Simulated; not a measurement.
## Charge transition levels of Cl started in the widest void in wurtzite AlN

Supercell of 97 atoms (a = 9.341 Å, b = 10.787 Å, c = 9.967 Å, α = 90.00°, β = 90.00°, γ = 90.00°), the single k point (¼, ¼, ¼) without its symmetry partners, the program with PAW and plane waves, without spin–orbit coupling. Each charge state was relaxed with PBEsol; other functionals are single points on PBEsol atoms; where several starts ran, each row takes the lowest. The valence top and gap of the host come from its small cell on a dense mesh, with the band extrema sought between the mesh points, lined up by the mean potential. Energies hold the monopole and alignment terms (assumed dielectric constant 8.5) and put the Fermi level at the host's valence top.

PBEsol (host gap 4.09 eV):

```csv
charge,energy less that of q = 0 (eV),moment (μB),nearest atoms to the placed atom or the middle of the vacant sites (Å)
0,0.000,1.0,"N 2.08, Al 2.11, Al 2.37, Al 2.37"
−1,2.056,0 (no spin),"Al 2.08, N 2.32, Al 2.36, Al 2.36"
```

Q: Where do the PBEsol transition levels lie? A level (q/q′) is [E(q′) − E(q)]/(q − q′).

A: Among the charges computed, from the valence top: (0/−1) at 2.06 eV.

HSE06 (host gap 5.54 eV):

```
charge  energy less that of q = 0 (eV)  moment (μB)  nearest atoms to the placed atom or the middle of the vacant sites (Å)
     0                           0.000          1.0                                       N 2.08, Al 2.11, Al 2.37, Al 2.37
    −1                           2.816  0 (no spin)                                       Al 2.08, N 2.32, Al 2.36, Al 2.36
```

Q: Where do the HSE06 transition levels lie? A level (q/q′) is [E(q′) − E(q)]/(q − q′).

A: Among the charges computed, from the valence top: (0/−1) at 2.82 eV.

Q: By HSE06 the formation energies against the elements at the valence top are 7.23 eV (q = 0), 10.05 eV (q = −1). Which of these states is stable with the Fermi level 4.16 eV above the valence top?

A: E(q) + q·E_F gives 7.23 eV (q = 0), 5.89 eV (q = −1), so q = −1 (charges beyond the list could lie lower).

Each state relaxed from few starts and may have missed a lower structure; the structure can change with the charge, also beyond the atoms listed.

Wall time of the runs, where recorded: PBEsol single point (3 runs), 0.7 to 31 s each on 7 to 8 threads, plus one NVIDIA GB300 GPU for one of the runs; HSE06 single point (6 runs), 2.8 s to 5.6 min each on 4 to 8 threads, plus one NVIDIA GB300 or H100 GPU for 4 of the runs; PBEsol relaxation (2 runs, 97 atoms), 16 to 76 s each on one NVIDIA H100 GPU, with 4 threads. They ran on 4 to 8 threads of AMD EPYC 7R13 or Arm Neoverse V2 (where recorded), plus one NVIDIA GB300 or H100 GPU for 7 of the runs. This isn't a like-for-like benchmark. Some machines were shared with other jobs. The program was a development build.
